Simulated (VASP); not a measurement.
# HfSiO4 (I4_1/amd) in VASP: single point with r2SCAN

Aim: the single point of HfSiO4 with r2SCAN.

Everything below comes from runs of VASP 6.6.1. Logs are shortened: lines on timing, memory, paths and dates and some standing lists are left out, and cuts for length are marked.

### 1 The crystal as given

It takes space group I4_1/amd (No. 141, tetragonal). Conventional cell: a = 6.621 Å, b = 6.621 Å, c = 6.006 Å, α = 90.00°, β = 90.00°, γ = 90.00°. Around Hf (site symmetry -4m2) lie 8 O at 2.13 to 2.27 Å. Around Si (site symmetry -4m2) lie 4 O at 1.64 Å. O (site symmetry m) is surrounded by 1 Si at 1.64 Å.

The cell was built by a generator and needn't be a form met in nature.

### 2 Single point, r2SCAN

File INCAR:

```
SYSTEM = HfSiO4
PREC = Accurate
ENCUT = 520
EDIFF = 1E-6
ISMEAR = 0
SIGMA = 0.03
LREAL = .FALSE.
LASPH = .TRUE.
NELM = 150
ALGO = Normal
ISIF = 2
LWAVE = .FALSE.
LCHARG = .FALSE.
METAGGA = R2SCAN
LMIXTAU = .TRUE.
```

File KPOINTS:

```
regular mesh
0
G
  6 6 6
  0 0 0
```

File POSCAR:

```
HfSiO4                                  
1.0
   -3.3104463372      3.3104463372      3.0029049590
    3.3104463372     -3.3104463372      3.0029049590
    3.3104463372      3.3104463372     -3.0029049590
  Hf              Si              O             
     2     2     8
Direct
     1.0000000000000000    0.0000000000000000    1.0000000000000000
     0.7500000000000000    0.2500000000000000    0.5000000000000000
     0.5000000000000000    0.5000000000000000    1.0000000000000000
     0.2500000000000000    0.7500000000000000    0.5000000000000000
     0.1336535567273426    0.3184000055006448    0.8152535512266977
     0.5031464542739399    0.3184000055006448    0.1847464487733022
     0.2468535457260601    0.9315999944993553    0.3152535512266977
     0.6163464432726574    0.9315999944993553    0.6847464487733023
     0.6815999944993553    0.8663464432726574    0.1847464487733022
     0.6815999944993553    0.4968535457260601    0.8152535512266977
     0.0684000055006448    0.3836535567273425    0.3152535512266977
     0.0684000055006448    0.7531464542739399    0.6847464487733023
```

Potentials or basis: VASP PAW PBE potentials, release 64 (Hf_pv, Si, O).

On the command line:

```console
> cat potpaw_PBE.64/Hf_pv/POTCAR potpaw_PBE.64/Si/POTCAR potpaw_PBE.64/O/POTCAR > POTCAR
> mpirun -np 1 vasp_std > vasp.out
```

OUTCAR:

```text
SYSTEM = HfSiO4
   PREC = Accurate
   ENCUT = 520
   EDIFF = 1E-6
   ISMEAR = 0
   LREAL = .FALSE.
   LASPH = .TRUE.
   NELM = 150
   ISIF = 2
   METAGGA = R2SCAN

 ion  position               nearest neighbor table
   1  0.000  0.000  0.000-   7 2.13  12 2.13  11 2.13   8 2.13   6 2.27  10 2.27   9 2.27   5 2.27
                             3 3.00   3 3.00   2 3.64   2 3.64   2 3.64   2 3.64
   2  0.750  0.250  0.500-   6 2.13  10 2.13   9 2.13   5 2.13  12 2.27   7 2.27  11 2.27   8 2.27
                             4 3.00   4 3.00   1 3.64   1 3.64   1 3.64   1 3.64
   3  0.500  0.500  0.000-   5 1.64   9 1.64   6 1.64  10 1.64   1 3.00   1 3.00
   4  0.250  0.750  0.500-   8 1.64  11 1.64   7 1.64  12 1.64   2 3.00   2 3.00
   5  0.134  0.318  0.815-   3 1.64   2 2.13   1 2.27
   6  0.503  0.318  0.185-   3 1.64   2 2.13   1 2.27
   7  0.247  0.932  0.315-   4 1.64   1 2.13   2 2.27
   8  0.616  0.932  0.685-   4 1.64   1 2.13   2 2.27
   9  0.682  0.866  0.185-   3 1.64   2 2.13   1 2.27
  10  0.682  0.497  0.815-   3 1.64   2 2.13   1 2.27
  11  0.068  0.384  0.315-   4 1.64   1 2.13   2 2.27
  12  0.068  0.753  0.685-   4 1.64   1 2.13   2 2.27

  LATTYP: Found a body centered tetragonal cell.
 ALAT       =     6.6208926744
 C/A-ratio  =     0.9070997241

  Lattice vectors:

 A1 = (  -3.3104463372,   3.3104463372,   3.0029049590)
 A2 = (   3.3104463372,  -3.3104463372,   3.0029049590)
 A3 = (   3.3104463372,   3.3104463372,  -3.0029049590)

Analysis of symmetry for initial positions (statically):
=====================================================================
 Subroutine PRICEL returns:
 Original cell was already a primitive cell.

 Routine SETGRP: Setting up the symmetry group for a
 body centered tetragonal supercell.

 Subroutine GETGRP returns: Found 16 space group operations
 (whereof  8 operations were pure point group operations)
 out of a pool of 16 trial point group operations.

The static configuration has the point symmetry D_2d.
 The point group associated with its full space group is D_4h.

Analysis of symmetry for dynamics (positions and initial velocities):
=====================================================================
 Subroutine PRICEL returns:
 Original cell was already a primitive cell.

 Routine SETGRP: Setting up the symmetry group for a
 body centered tetragonal supercell.

 Subroutine GETGRP returns: Found 16 space group operations
 (whereof  8 operations were pure point group operations)
 out of a pool of 16 trial point group operations.

The dynamic configuration has the point symmetry D_2d.
 The point group associated with its full space group is D_4h.

 Subroutine INISYM returns: Found 16 space group operations
 (whereof  8 operations are pure point group operations),
 and found     1 'primitive' translations

----------------------------------------------------------------------------------------

                                     Primitive cell

  volume of cell :     131.6360

  direct lattice vectors                    reciprocal lattice vectors
    -3.310446337  3.310446337  3.002904959     0.000000000  0.151037035  0.166505436
     3.310446337 -3.310446337  3.002904959     0.151037035  0.000000000  0.166505436
     3.310446337  3.310446337 -3.002904959     0.151037035  0.151037035  0.000000000

  length of vectors
     5.561973399  5.561973399  5.561973399     0.224802683  0.224802683  0.213598624

  position of ions in fractional coordinates (direct lattice)
     0.000000000  0.000000000  0.000000000
     0.750000000  0.250000000  0.500000000
     0.500000000  0.500000000  0.000000000
     0.250000000  0.750000000  0.500000000
     0.133653557  0.318400006  0.815253551
     0.503146454  0.318400006  0.184746449
     0.246853546  0.931599994  0.315253551
     0.616346443  0.931599994  0.684746449
     0.681599994  0.866346443  0.184746449
     0.681599994  0.496853546  0.815253551
     0.068400006  0.383653557  0.315253551
     0.068400006  0.753146454  0.684746449

  ion indices of the primitive-cell ions
   primitive index   ion index
                 1           1
                 2           2
                 3           3
                 4           4
                 5           5
                 6           6
                 7           7
                 8           8
                 9           9
                10          10
                11          11
                12          12

----------------------------------------------------------------------------------------

 KPOINTS: regular mesh

Automatic generation of k-mesh.
 Grid dimensions read from file:
 generate k-points for:    6    6    6

 Generating k-lattice:

  Cartesian coordinates                     Fractional coordinates (reciprocal lattice)
     0.000000000  0.025172839  0.027750906     0.166666667  0.000000000  0.000000000
     0.025172839  0.000000000  0.027750906     0.000000000  0.166666667  0.000000000
     0.025172839  0.025172839  0.000000000     0.000000000  0.000000000  0.166666667

  Length of vectors
     0.037467114  0.037467114  0.035599771

  Shift w.r.t. Gamma in fractional coordinates (k-lattice)
     0.000000000  0.000000000  0.000000000

 Subroutine IBZKPT returns following result:
 ===========================================

 Found     30 irreducible k-points:

 Following reciprocal coordinates:
            Coordinates               Weight
  0.000000  0.000000  0.000000      1.000000
  0.166667  0.000000  0.000000      8.000000
  0.333333  0.000000 -0.000000      8.000000
  0.500000  0.000000  0.000000      4.000000
  0.166667  0.166667  0.000000      8.000000
  0.333333  0.166667  0.000000     16.000000
[... 16 lines left out ...]
 -0.333333 -0.333333  0.166667      8.000000
 -0.166667 -0.333333  0.166667      8.000000
 [... further k-points ...]
   k-points           NKPTS =     30   k-points in BZ     NKDIM =     30   number of bands    NBANDS=     45
   number of dos      NEDOS =    301   number of ions     NIONS =     12
   total plane-waves  NPLWV =  74088
   dimension x,y,z NGX =    42 NGY =   42 NGZ =   42
   dimension x,y,z NGXF=    84 NGYF=   84 NGZF=   84
   ions per type =               2   2   8
   NGX,Y,Z   is equivalent  to a cutoff of  12.55, 12.55, 12.55 a.u.
   NGXF,Y,Z  is equivalent  to a cutoff of  25.11, 25.11, 25.11 a.u.
 SYSTEM =  HfSiO4
   PREC   = accura    normal or accurate (medium, high low for compatibility)
   ISTART =      0    job   : 0-new  1-cont  2-samecut
   ICHARG =      2    charge: 1-file 2-atom 10-const
   ISPIN  =      1    spin polarized calculation?
   LNONCOLLINEAR =      F non collinear calculations
   LSORBIT =      F    spin-orbit coupling
   LASPH  =      T    aspherical Exc in radial PAW
   ENCUT  =  520.0 eV  38.22 Ry    6.18 a.u.  10.34 10.34 10.34*2*pi/ulx,y,z
   NELM   =    150;   NELMIN=  2; NELMDL= -5     # of ELM steps
   EDIFF  = 0.1E-05   stopping-criterion for ELM
   LREAL  =      F    real-space projection
   EDIFFG = 0.1E-04   stopping-criterion for IOM
   NSW    =      0    number of steps for IOM
   IBRION =     -1    ionic relax: 0-MD 1-quasi-New 2-CG
   NFREE  =      0    steps in history (QN), initial steepest desc. (CG)
   ISIF   =      2    stress and relaxation
   ISYM   =      2    0-nonsym 1-usesym 2-fastsym
   POTIM  = 0.5000    time-step for ionic-motion
   TEBEG  =    0.0;   TEEND  =   0.0 temperature during run
   PSTRESS=    0.0 pullay stress
   NELECT =      76.0000    total number of electrons
   NUPDOWN=      -1.0000    fix difference up-down
   EMIN   =  10.00;   EMAX   =-10.00  energy-range for DOS
   EFERMI =   0.00;   METHOD = LEGACY
   ISMEAR =     0;   SIGMA  =   0.03  broadening in eV -4-tet -1-fermi 0-gaus
   EFERMI_NEDOS =   21; number of points for ismear=-14 and -15
   IALGO  =     38    algorithm
   IMIX   =      4    mixing-type and parameters
     AMIX     =   0.40;   BMIX     =  1.00
     AMIX_MAG =   1.60;   BMIX_MAG =  1.00
  volume/ion in A,a.u.               =      10.97        74.03
  Fermi-wavevector in a.u.,A,eV,Ry     =   1.363184  2.576044 25.283305  1.858271
  Thomas-Fermi vector in A             =   2.489609
   LORBIT       =      0    0 simple, 1 ext, 2 COOP (PROOUT), +10 PAW based schemes
   METAGGA = R2SCAN    functional components
   LHFCALC =     F    Hartree Fock is set to
   AEXX    =    0.0000 exact exchange contribution
   IVDW    =     0    specifies the selected vdW correction
   LEPSILON=     F    determine dielectric tensor
   LRPA    =     F    only Hartree local field effects (RPA)
 non-spin polarized calculation
 Gauss-broadening in eV      SIGMA  =   0.03
  energy-cutoff  :      520.00
  volume of cell :      131.64
 maximum number of plane-waves:      3579
 NGX is ok and might be reduce to    42
   NGX = 21   NGY = 21   NGZ = 21

 number of electron      76.0000013 magnetization

 Free energy of the ion-electron system (eV)
  ---------------------------------------------------
  ext. energy  EPLUGINS =         0.00000000
  ---------------------------------------------------
  free energy    TOTEN  =      -197.58667252 eV

  energy without entropy =     -197.58667252  energy(sigma->0) =     -197.58667252

 E-fermi :   2.8723     XC(G=0): -11.6152

 val. band max:        2.7024057623   @ k =   0.0000   0.0000   0.0000
 cond. band min:       8.6060906049   @ k =   0.3333   0.3333   0.1667
 fundamental gap:      5.9036848426
 Fermi energy:         2.8723006632

 k-point     1 :       0.0000    0.0000    0.0000
  band No.  band energies     occupation
      1     -27.6312      2.00000
      2     -27.6312      2.00000
      3     -27.5761      2.00000
      4     -27.5603      2.00000
      5     -27.4620      2.00000
      6     -27.4620      2.00000
[... 37 lines left out ...]
     44      10.3262      0.00000
     45      10.5187      0.00000
[... 1063 lines left out ...]
      5     -27.4624      2.00000
      6     -27.4571      2.00000
[... 37 lines left out ...]
     44      10.3960      0.00000
     45      11.1688      0.00000

 [... further k-points ...]

------------------------ aborting loop because EDIFF is reached ----------------------------------------

  FORCE on cell =-STRESS in cart. coord.  units (eV):
  Direction    XX          YY          ZZ          XY          YZ          ZX
  --------------------------------------------------------------------------------------
  -------------------------------------------------------------------------------------
  Total       -5.1542871     -5.1542871     -5.4599443      0.0000000      0.0000000      0.0000000
  in kB      -62.7342202    -62.7342202    -66.4544571      0.0000000      0.0000000      0.0000000
  external PRESSURE =     -63.9742992 kB  Pullay stress =       0.0000000 kB

 VOLUME and BASIS-vectors are now :
 -----------------------------------------------------------------------------
  energy-cutoff  :      520.00
  volume of cell :      131.64
      direct lattice vectors                 reciprocal lattice vectors
    -3.310446337  3.310446337  3.002904959     0.000000000  0.151037035  0.166505436
     3.310446337 -3.310446337  3.002904959     0.151037035  0.000000000  0.166505436
     3.310446337  3.310446337 -3.002904959     0.151037035  0.151037035  0.000000000

 POSITION                                       TOTAL-FORCE (eV/Angst)
 -----------------------------------------------------------------------------------
      0.00000      0.00000      0.00000        -0.000000     -0.000000     -0.000000
      0.00000      3.31045      1.50145         0.000000     -0.000000     -0.000000
      0.00000      0.00000      3.00290         0.000000     -0.000000     -0.000000
      3.31045      0.00000      1.50145        -0.000000     -0.000000     -0.000000
      3.31045      2.08726     -1.09066         0.000000      0.202253      0.161705
      0.00000      1.22319      1.91225         0.000000     -0.202253      0.161705
      3.31045     -1.22319      2.59211        -0.000000      0.202253     -0.161705
      3.31045      1.22319      2.59211         0.000000     -0.202253     -0.161705
      1.22319      0.00000      4.09356        -0.202253     -0.000000     -0.161705
      2.08726      3.31045      1.09066         0.202253     -0.000000     -0.161705
      2.08726     -0.00000      0.41080         0.202253     -0.000000      0.161705
      4.53363      0.00000      0.41080        -0.202253     -0.000000      0.161705
 -----------------------------------------------------------------------------------
    total drift:                                0.000000      0.000000     -0.000000

  FREE ENERGIE OF THE ION-ELECTRON SYSTEM (eV)
  ---------------------------------------------------
  free  energy   TOTEN  =      -197.5866725218 eV

  energy  without entropy=     -197.5866725218  energy(sigma->0) =     -197.58667252
```

Run time: 9.8 min. Hardware: 1 thread of Intel Xeon 6975P-C (Granite Rapids), shared host; peak memory 0.36 GiB.

Results:

```yaml
Free_energy: -197.5867 eV
Pressure: -6.4 GPa
Largest_force: 0.259 eV/Å
Band_gap_on_the_k_mesh: 5.90 eV, indirect (least direct gap 6.24 eV)
```

Forces in eV/Å, atoms in the order of the input:
```
Hf   0.000  0.000  0.000
Hf   0.000  0.000  0.000
Si   0.000  0.000  0.000
Si   0.000  0.000  0.000
O    0.000  0.202  0.162
O    0.000 -0.202  0.162
O    0.000  0.202 -0.162
O    0.000 -0.202 -0.162
O   -0.202  0.000 -0.162
O    0.202  0.000 -0.162
O    0.202  0.000  0.162
O   -0.202  0.000  0.162
```

Levels at points of the mesh, in eV from the valence-band top:
```
           k point  band 36  band 37  band 38  band 39  band 40  band 41
(0.00, 0.00, 0.00)    -0.59    -0.55     0.00     6.24     6.56     6.67
(0.50, 0.00, 0.00)    -0.82    -0.26    -0.20     6.14     6.29     7.04
(0.50, 0.50, 0.00)    -0.91    -0.60    -0.60     5.92     5.92     7.00
(0.50, 0.50, 0.50)    -1.10    -0.90    -0.90     6.71     6.71     7.06
```

Caveat: the PAW data sets were made with another functional, which shifts forces and pressure a little; spin-orbit coupling is left out, which moves the levels of the heavy elements. A k mesh can miss the band edges.
